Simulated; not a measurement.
The calculation used DFT PBE, scalar-relativistic, plane waves, PAW. Settings: cutoff 420 eV, Γ-centred meshes spaced at most about 0.3 Å⁻¹, and about 0.25 Å⁻¹ or finer for metals (2π included), Gaussian smearing. No spin polarisation in the final relaxations.

Temperature and zero-point effects are left out. All come from trial cells, and lower structures may exist.

Problem. These unrelaxed guesses for SiN are each relaxed within their symmetry. Order them by the energy at which they end, lowest first.
A.

Space group P6_3/mmc (No. 194). a = 3.176 Å, b = 3.176 Å, c = 4.723 Å, α = 90.00°, β = 90.00°, γ = 120.00°
```csv
atom,site,symmetry,x,y,z
Si,2a,-3m.,0.0000,0.0000,0.0000
N,2c,-6m2,0.3333,0.6667,0.2500
```

B.

Space group P6_3/mmc (No. 194). a = 2.805 Å, b = 2.805 Å, c = 7.450 Å, α = 90.00°, β = 90.00°, γ = 120.00°
```json
{"atom": "Si", "site": "2d", "symmetry": "-6m2", "x": "0.3333", "y": "0.6667", "z": "0.7500"}
{"atom": "N", "site": "2c", "symmetry": "-6m2", "x": "0.3333", "y": "0.6667", "z": "0.2500"}
```

C.

Space group I4mm (No. 107). a = 3.100 Å, b = 3.100 Å, c = 4.825 Å, α = 90.00°, β = 90.00°, γ = 90.00°
```
atom  site  symmetry       x       y       z
  Si    2a       4mm  0.0000  0.0000  0.0000
   N    2a       4mm  0.0000  0.0000  0.4280
```

Solution. B (ends in P6_3/mmc, hexagonal BN type, 0 meV/atom), C (ends in I4mm, 27 meV/atom), A (ends in P6_3/mmc, nickel arsenide type, 202 meV/atom). Even the lowest end lies +0.34 eV/atom against the elements.

No dispersion correction is applied, so the spacing and binding between layers, chains or molecules are poorly described (P6_3/mmc at 14.1 Å³/atom), and this can change margins and order among such cells. In I4mm an odd number of electrons in the primitive cell allows no gap without spin; a larger cell or a magnetic state could open one. A magnetic state wasn't ruled out in cells without spin, among them P6_3/mmc at 14.1 Å³/atom. Cells relaxed within their symmetry can be saddle points. Some types were kept out of the candidates beforehand, so the set may lack a known form.

Timing: 3 of the runs behind this (PBE cell relaxation; inputs of 2 to 4 atoms) needed 28 s to 2.3 min of wall time each, on one thread of Arm Neoverse V2. Launch command: `dft run input.yaml --threads 1 --pin off --max-ram 2048MiB --backend cpu --events-out ev --progress --plain --runs-dir out`. The hosts were shared, and the program was a development build.
